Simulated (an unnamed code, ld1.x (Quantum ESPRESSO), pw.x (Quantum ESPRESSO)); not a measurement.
**From atom to crystal: PAW potential for manganese (Mn)**

```json
{
 "Element": "Mn",
 "Generator": "ld1.x (Quantum ESPRESSO) 7.5",
 "Type": "PAW",
 "Functional": "PBE",
 "Relativity": "scalar-relativistic",
 "Frozen core": "[Ar]",
 "Valence charge": "7",
 "Reference configuration": "3d5 4s1.5 4p0.5",
 "Partial waves": "4s (bound): rcut 2.00, rcutus 2.50 bohr; 4s channel at 0.65 Ry: rcut 2.00, rcutus 2.50 bohr; 4p (bound): rcut 2.25, rcutus 2.60 bohr; 4p channel at 0.45 Ry: rcut 2.25, rcutus 2.60 bohr; 3d (bound): rcut 1.50, rcutus 2.10 bohr; 3d channel at -0.2 Ry: rcut 1.50, rcutus 2.10 bohr",
 "Local potential": "all-electron potential smoothed inside 1.80 bohr (lloc = -1)",
 "Core correction": "Bessel-smoothed model core inside 1.40 bohr",
 "Augmentation charge": "BESSEL, radius 1.60 bohr"
}
```

Atomic tests: cutoffs needed: 25 Ry and 40 Ry (the cutoffs (Ry, on a coarse ladder) from which the occupation-weighted sum of valence levels, in a spherical-Bessel basis at the reference potential, stays within 10 and 1 mRy of its value at 400 Ry); ghost test: no extra level below or beside the all-electron valence levels (s, p, d, f tested) (spherical-Bessel basis up to 400 Ry, 20 bohr box); configuration tests: 1 of 7 tests not solved or not reliable.

Crystal test: diamond Mn in pw.x 7.5, no spin, 9³ k-points, Fermi–Dirac smearing 0.01 Ry, cutoffs 50/400 Ry. The lattice is a test structure that the element need not adopt, and mesh and smearing are coarse. Spin polarisation and strong correlation are left out, which matters for this element.

pw.x input:

```
&control
  calculation='scf', prefix='x', pseudo_dir='./', outdir='./tmp', tstress=.true., disk_io='low'
/
&system
  ibrav=0, nat=2, ntyp=1, ecutwfc=50, ecutrho=400, nbnd=15,
  occupations='smearing', smearing='fd', degauss=0.01
/
&electrons
  conv_thr=1e-09, mixing_beta=0.4, electron_maxstep=70
/
ATOMIC_SPECIES
Mn 1.0 Mn.UPF
CELL_PARAMETERS angstrom
  0.00000000 2.47647261 2.47647261
  2.47647261 0.00000000 2.47647261
  2.47647261 2.47647261 0.00000000
ATOMIC_POSITIONS crystal
Mn 0.0000 0.0000 0.0000
Mn 0.2500 0.2500 0.2500
K_POINTS automatic
9 9 9 0 0 0
```

```bash
pw.x < Mn.scf.in > Mn.scf.out
```

How does the run end?

It converges; the pressure is -1.08 GPa against 0.04 GPa from all-electron LAPW. The largest radius (2.60 bohr) exceeds half the bond length (2.03 bohr), so the spheres overlap, which is one possible source of error among others. Atomic configuration tests: 1 of 7 tests not solved or not reliable. The log shows:

```
     unit-cell volume          =     204.9874 (a.u.)^3
     number of electrons       =        14.00
     number of Kohn-Sham states=           15
     kinetic-energy cutoff     =      50.0000  Ry
     charge density cutoff     =     400.0000  Ry
     scf convergence threshold =      1.0E-09
     Exchange-correlation= SLA  PW   PBX  PBC
     number of k points=    35  Fermi-Dirac smearing, width (Ry)=  0.0100
     iteration #  1     ecut=    50.00 Ry     beta= 0.40
     total energy              =    -248.57840977 Ry
     estimated scf accuracy    <       0.06392173 Ry
     iteration #  2     ecut=    50.00 Ry     beta= 0.40
     total energy              =    -248.57737630 Ry
     estimated scf accuracy    <       0.01923748 Ry
     iteration #  3     ecut=    50.00 Ry     beta= 0.40
     total energy              =    -248.57703265 Ry
     estimated scf accuracy    <       0.00513626 Ry
     iteration #  4     ecut=    50.00 Ry     beta= 0.40
     total energy              =    -248.57732458 Ry
     estimated scf accuracy    <       0.00010294 Ry
     iteration #  5     ecut=    50.00 Ry     beta= 0.40
     total energy              =    -248.57732700 Ry
     estimated scf accuracy    <       0.00022549 Ry
     iteration #  6     ecut=    50.00 Ry     beta= 0.40
     total energy              =    -248.57736770 Ry
     estimated scf accuracy    <       0.00000002 Ry
     iteration #  7     ecut=    50.00 Ry     beta= 0.40
     total energy              =    -248.57736742 Ry
     estimated scf accuracy    <       0.00000192 Ry
     iteration #  8     ecut=    50.00 Ry     beta= 0.40
     total energy              =    -248.57736781 Ry
     estimated scf accuracy    <          1.4E-09 Ry
     iteration #  9     ecut=    50.00 Ry     beta= 0.40
     the Fermi energy is     8.9900 ev
!    total energy              =    -248.57736781 Ry
     estimated scf accuracy    <          4.1E-10 Ry
     smearing contrib. (-TS)   =      -0.00987053 Ry
     convergence has been achieved in   9 iterations
          total   stress  (Ry/bohr**3)                   (kbar)     P=      -10.78
```

Run time: one of the runs behind this needed 2.3 s on one thread of Intel Xeon 6975P-C. The machine was shared, so the time is rough.
